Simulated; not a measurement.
Method: DFT PBE, scalar-relativistic, plane waves, PAW. Cutoff 420 eV, Γ-centred meshes of about 0.25 Å⁻¹ or finer for metals and 0.3 Å⁻¹ for insulators (2π included), Gaussian smearing. These runs have no spin polarisation.

These are static total energies at zero pressure.

Two relaxed structures of Hf3TiN3:

A.

Space group Pm-3m (No. 221). a = 4.473 Å, b = 4.473 Å, c = 4.473 Å, α = 90.00°, β = 90.00°, γ = 90.00°
```json
{"atom": "Hf", "site": "3c", "symmetry": "4/mm.m", "x": "0.0000", "y": "0.5000", "z": "0.5000"}
{"atom": "Ti", "site": "1a", "symmetry": "m-3m", "x": "0.0000", "y": "0.0000", "z": "0.0000"}
{"atom": "N", "site": "3d", "symmetry": "4/mm.m", "x": "0.5000", "y": "0.0000", "z": "0.0000"}
```

B.

Space group P4/mmm (No. 123). a = 4.454 Å, b = 4.454 Å, c = 4.534 Å, α = 90.00°, β = 90.00°, γ = 90.00°
```json
{"atom": "Hf", "site": "1c", "symmetry": "4/mmm", "x": "0.5000", "y": "0.5000", "z": "0.0000"}
{"atom": "Hf", "site": "2e", "symmetry": "mmm.", "x": "0.5000", "y": "0.0000", "z": "0.5000"}
{"atom": "Ti", "site": "1a", "symmetry": "4/mmm", "x": "0.0000", "y": "0.0000", "z": "0.0000"}
{"atom": "N", "site": "2f", "symmetry": "mmm.", "x": "0.5000", "y": "0.0000", "z": "0.0000"}
{"atom": "N", "site": "1d", "symmetry": "4/mmm", "x": "0.5000", "y": "0.5000", "z": "0.5000"}
```

Problem. Which arrangement of the elements on these sites is preferred, and by what margin?

Solution. B is lower, by 52 meV/atom. The two share one framework of sites and differ in which element sits where. A has space group Pm-3m (No. 221), 12.8 Å³/atom and no gap on its mesh; B has space group P4/mmm (No. 123), 12.9 Å³/atom and no gap. Counting N atoms around Hf and Ti (those within 1.25 times the shortest such distance or 1.15 times the sum of covalent radii; a slash parts the counts of unlike sites), A has Hf 4, Ti 6 and B has Hf 4/6, Ti 4. Both come from trial cells of a structure search, whose lowest cell (P4/mmm, 12.7 Å³/atom) lies 80 meV/atom below the lower of the two.

These runs have no spin–orbit coupling, which can matter for Hf. Trial moments fell under 0.15 μB along the way in Pm-3m and P4/mmm; another start might hold them. Cells relaxed within their symmetry can be saddle points.

Run times: 5 of the runs behind this (PBE cell relaxation; inputs of 7 atoms) needed 54 s to 2.7 min of wall time each (median 2.1 min), on one thread of Arm Neoverse V2. Launch command: `dft run input.yaml --threads 1 --pin off --max-ram 2560MiB --backend cpu --events-out ev --progress --plain --runs-dir out`. The hosts were shared, so the times are rough. The program was a development build.
